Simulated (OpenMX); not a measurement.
Crystal: ZrAs.

```
CELL_PARAMETERS angstrom
3.10380 0.00000 0.00000
-1.55190 2.68797 0.00000
0.00000 0.00000 5.40108
ATOMIC_POSITIONS crystal
Zr 0.00000 0.00000 0.00000
As 0.00000 0.00000 0.50000
```

The cell was built by a generator and needn't be a form met in nature.

Base run:

```yaml
Program: OpenMX 3.8.5
Functional: PBE
Dispersion: D4
Potentials_or_basis: OpenMX 2013 PBE set, Zr7.0-s3p2d2, As7.0-s3p2d2, grid cutoff 500 Ry
k_mesh: 7 × 7 × 5
Occupations: fermi-dirac, width 0.05 eV
Spin: no spin polarisation
```

Its results: band gap on the k mesh none (metal or under the smearing width); pressure -1.3 GPa.

The run is repeated on the same cell with these changes: dispersion from D4 to none. What comes out?

Band gap on the k mesh none (metal or under the smearing width); pressure 0.7 GPa.

Dispersion adds attraction, which lowers the pressure at fixed volume and, as a term added to the energy, leaves the levels alone.

Caveats: the basis of atomic orbitals isn't converged, which shifts pressures, moduli and gaps; pairwise dispersion overbinds metals, which lowers pressure and volume (some runs).

Wall times with 2 atoms in the input: PBE single point, 76 s; PBE+D4 single point, 76 s. They ran on one thread of Arm Neoverse V1. Each time covers all that its run computed. The hosts were shared, so the times are rough.
